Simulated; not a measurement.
The calculation used DFT PBE, scalar-relativistic, plane waves, PAW. All cells share a 420 eV cutoff and Γ-centred k meshes spaced at most about 0.3 Å⁻¹ (about 0.25 or finer for metals, 2π included). No spin polarisation.

Each guess is relaxed in cell and atoms at zero pressure, on a coarse mesh first where it starts far from rest and then on a converged one. The steps can't lower the symmetry of the start, but it can rise. Energies are static (0 K, no zero-point motion).

Two unrelaxed guesses for Be2CdTe3:

A.

```xyz
6
Lattice="2.1993 -7.3867 0.0000 2.1993 7.3867 0.0000 0.0000 0.0000 4.5515" Properties=species:S:1:pos:R:3 pbc="T T T"
Be    2.1993    5.5400    2.2758
Be    2.1993   -5.5400    2.2758
Cd    0.0000    0.0000    0.0000
Te    2.1993    0.0000    2.2758
Te    2.1993    2.7331    0.0000
Te    2.1993   -2.7331    0.0000
```

B.

```xyz
6
Lattice="4.8751 0.0000 0.0000 -2.4376 4.2220 0.0000 0.0000 0.0000 7.0207" Properties=species:S:1:pos:R:3 pbc="T T T"
Be    0.0000    2.8147    3.5104
Be    2.4376    1.4073    3.5104
Cd    0.0000    0.0000    3.5104
Te    0.0000    2.8147    0.0000
Te    2.4376    1.4073    0.0000
Te    0.0000    0.0000    0.0000
```

Question: Do they relax into the same structure? If not, which is lower?

Answer: No. A ends lower, by 0.44 eV/atom. A: Cmmm at 24.6 Å³/atom → Cmmm at 32.5 Å³/atom; B: P6/mmm at 24.1 Å³/atom → P6/mmm at 23.7 Å³/atom. Counting Te atoms around Be and Cd (those within 1.25 times the shortest such distance or 1.15 times the sum of covalent radii, 1.27 where that leaves under three; the shortest distance is added where it exceeds 1.18 times the sum of covalent radii), the end of A has Be 2, Cd 4 and the end of B has Be 2 from 2.8 Å, Cd 2. End of A. Conventional cell: a = 3.943 Å, b = 24.619 Å, c = 4.023 Å. Around Be lie 2 Te at 2.32 Å and 2 Be at 2.58 Å; Cd is surrounded by 4 Te at 2.82 Å; Te on a site of symmetry mmm has 4 Cd at 2.82 Å; 1 more site not described. End of B. Conventional cell: a = 5.423 Å, c = 5.591 Å. Be has 2 Te at 2.80 Å, 3 Cd at 3.13 Å and 3 Be at 3.13 Å; around Cd lie 2 Te at 2.80 Å and 6 Be at 3.13 Å; Te on a site of symmetry -6m2 has 2 Be at 2.80 Å and 6 Te at 3.13 Å; 1 more site not described.

Ends held by symmetry can be saddle points. Neither end is the lowest form computed: that has Be and Cd ordered on wurtzite sites, space group Cmc2_1 (No. 36) and lies 0.65 eV/atom below the better end. Even the lowest of the cells shown lies +0.27 eV/atom against the elements. Weakly bound directions are ill-defined at this level, which has no dispersion term (Cmmm), and this can change margins and order among such cells. These runs have no spin–orbit coupling, which can matter for Te. Some candidate types were left out of the draw beforehand, so a known form may be missing.
